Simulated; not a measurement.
Theory: DFT PBE, scalar-relativistic, plane waves, PAW, and for the lanthanide a 4f-in-core norm-conserving potential. All cells share a 690 eV cutoff and Γ-centred k meshes spaced at most about 0.3 Å⁻¹ (about 0.25 or finer for metals, 2π included). No spin polarisation in the final relaxations.

All energies are static (0 K, no zero-point motion).

Two forms of TbCl were relaxed alike.

A. Space group P6/mmm (No. 191), hexagonal, a = 3.724 Å, c = 5.246 Å. Around Tb lie 2 Cl at 2.62 Å; Cl has 2 Tb at 2.62 Å.

B. Space group Pm-3m (No. 221), cubic, a = 3.491 Å. Tb is surrounded by 8 Cl at 3.02 Å and 6 Tb at 3.49 Å; Cl has 8 Tb at 3.02 Å and 6 Cl at 3.49 Å.

Question: Which is lower in energy, and by how much?

Answer: A is lower, by 232 meV/atom. A has space group P6/mmm (No. 191), 31.5 Å³/atom and no gap on its mesh; B has the caesium chloride type, space group Pm-3m (No. 221), 21.3 Å³/atom and no gap. Counting Cl atoms around Tb (those within 1.25 times the shortest such distance or 1.15 times the sum of covalent radii, 1.27 where that leaves under three), A has Tb 2 and B has Tb 8. The lower one is the more open, so pressure narrows the difference. Both come from invented guesses.

Cells relaxed within their symmetry can be saddle points.

The lanthanide is trivalent by construction, without f bands, f moments or other valences.

Run times: of two of the runs behind this (PBE cell relaxation; inputs of 2 atoms), the shorter took 62 s of wall time and the longer 3 min, on one thread of Intel Xeon at 2.5 GHz (Skylake/Cascade Lake). Launch command: `dft run input.yaml --threads 1 --pin off --max-ram 2560MiB --backend cpu --events-out ev --progress --plain --runs-dir out`. The hosts were shared with other jobs. The program was a development build.
